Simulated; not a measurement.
Method: DFT PBE, scalar-relativistic, plane waves, PAW. All cells share a 420 eV cutoff and Γ-centred k meshes spaced at most about 0.3 Å⁻¹ (about 0.25 or finer for metals, 2π included). Spin is collinear in cells that carry moments; the others ran without spin or lost their moments.

Each guess is relaxed in cell and atoms at zero pressure, on a coarse mesh first where it starts far from rest and then on a converged one. The steps can't lower the symmetry of the start, but it can rise. Energies are static (0 K, no zero-point motion).

Two unrelaxed guesses for HfMoSe4:

A. (collinear spin from parallel moments)

```yaml
crystal:
  lattice:
    - [0.00000, 4.30556, 4.30556]
    - [4.30556, 0.00000, 4.30556]
    - [4.30556, 4.30556, 0.00000]
  atoms:
    - { symbol: Hf, position: [0.25000, 0.25000, 0.25000] }
    - { symbol: Mo, position: [0.75000, 0.75000, 0.75000] }
    - { symbol: Se, position: [0.59326, 0.59326, 0.59326] }
    - { symbol: Se, position: [0.59326, 0.59326, 0.22021] }
    - { symbol: Se, position: [0.59326, 0.22021, 0.59326] }
    - { symbol: Se, position: [0.22021, 0.59326, 0.59326] }
```

B. (collinear spin from parallel moments)

```yaml
crystal:
  lattice:
    - [0.00000, 4.23745, 4.23745]
    - [4.23745, 0.00000, 4.23745]
    - [4.23745, 4.23745, 0.00000]
  atoms:
    - { symbol: Hf, position: [0.00000, 0.00000, 0.00000] }
    - { symbol: Mo, position: [0.25000, 0.25000, 0.25000] }
    - { symbol: Se, position: [0.62515, 0.62515, 0.12455] }
    - { symbol: Se, position: [0.62515, 0.62515, 0.62515] }
    - { symbol: Se, position: [0.12455, 0.62515, 0.62515] }
    - { symbol: Se, position: [0.62515, 0.12455, 0.62515] }
```

Task: Where do they end, and which end is lower?

Result: A ends lower, by 174 meV/atom. A: F-43m at 26.6 Å³/atom → F-43m at 38.6 Å³/atom; B: F-43m at 25.4 Å³/atom → F-43m at 19.8 Å³/atom. Counting Se atoms around Hf and Mo (those within 1.25 times the shortest such distance or 1.15 times the sum of covalent radii, 1.27 where that leaves under three; the shortest distance is added where it exceeds 1.18 times the sum of covalent radii), the end of A has Hf 12 from 4.0 Å, Mo 4 and the end of B has Hf 12, Mo 12 from 3.2 Å. End of A. Conventional cell: a = 9.746 Å. Around Hf lie 12 Se at 4.01 Å; Mo is surrounded by 4 Se at 2.31 Å; Se is surrounded by 1 Mo at 2.31 Å, 3 Se at 3.12 Å, 3 Se at 3.77 Å and 3 Hf at 4.01 Å. End of B. Conventional cell: a = 7.805 Å. Around Hf lie 12 Se at 3.24 Å and 4 Mo at 3.38 Å; around Mo lie 12 Se at 3.24 Å and 4 Hf at 3.38 Å; around Se lie 6 Se at 2.76 Å, 3 Mo at 3.24 Å and 3 Hf at 3.24 Å.

Ends held by symmetry can be saddle points. Neither end is the lowest form computed: that has Hf and Mo ordered on fluorite sites, space group P4/mmm (No. 123) and lies 1.22 eV/atom below the better end. Even the lowest of the cells shown lies +0.76 eV/atom against the elements. These runs have no spin–orbit coupling, which can matter for Hf. The magnetic state reached may not be the lowest. Some structure types and database cells were kept out of the candidates from the start, so a known form may be missing.
